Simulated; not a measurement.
Method: DFT PBE, scalar-relativistic, plane waves, PAW, and for the lanthanide a 4f-in-core norm-conserving potential. Settings: cutoff 690 eV, Γ-centred meshes spaced at most about 0.3 Å⁻¹, and about 0.25 Å⁻¹ or finer for metals (2π included), Gaussian smearing. No spin polarisation.

Each guess is relaxed in cell and atoms at zero pressure, on a coarse mesh first where it starts far from rest and then on a converged one. The steps can't lower the symmetry of the start, but it can rise. Energies are static (0 K, no zero-point motion).

Two unrelaxed guesses for TmO4:

A.

```xyz
5
Lattice="3.9028 0.0000 0.0000 0.0000 3.9028 0.0000 0.0000 0.0000 3.9028" Properties=species:S:1:pos:R:3 pbc="T T T"
Tm    0.0000    0.0000    0.0000
O     1.9514    0.0000    0.0000
O     0.0000    1.9514    0.0000
O     0.0000    0.0000    1.9514
O     1.9514    1.9514    1.9514
```

B.

```xyz
5
Lattice="0.0000 3.2100 3.2100 3.2100 0.0000 3.2100 3.2100 3.2100 0.0000" Properties=species:S:1:pos:R:3 pbc="T T T"
Tm    3.2100    3.2100    3.2100
O     0.7453    0.7453    0.7453
O     2.4647    2.4647    0.7453
O     2.4647    0.7453    2.4647
O     0.7453    2.4647    2.4647
```

Question: Do they relax into the same structure? If not, which is lower?

Answer: No. B ends lower, by 0.49 eV/atom. A: Pm-3m at 11.9 Å³/atom → Pm-3m at 16.3 Å³/atom; B: F-43m at 13.2 Å³/atom → F-43m at 11.0 Å³/atom. Counting O atoms around Tm (those within 1.25 times the shortest such distance or 1.15 times the sum of covalent radii, 1.27 where that leaves under three), the end of A has Tm 6 and the end of B has Tm 12. End of A. Conventional cell: a = 4.332 Å. Tm is surrounded by 6 O at 2.17 Å; around O on a site of symmetry 4/mmm lie 2 Tm at 2.17 Å and 12 O at 3.06 Å; O on a site of symmetry m-3m is surrounded by 12 O at 3.06 Å (long against the sum of covalent radii). End of B. Conventional cell: a = 6.031 Å. Tm is surrounded by 12 O at 2.50 Å; O has 6 O at 2.13–2.14 Å and 3 Tm at 2.50 Å.

Ends held by symmetry can be saddle points. Neither end is the lowest form computed: that has space group I4/mmm (No. 139) and lies 255 meV/atom below the better end. In F-43m, Pm-3m an odd number of valence electrons (the lanthanide is held trivalent, its 4f shell in the core) allows no gap without spin; another valence of the lanthanide, a larger cell or a magnetic state could open one. A magnetic state wasn't ruled out in cells without spin, among them F-43m, Pm-3m. Some structure types and database cells were kept out of the candidates from the start, so a known form may be missing.

The lanthanide is trivalent by construction, without f bands, f moments or other valences.
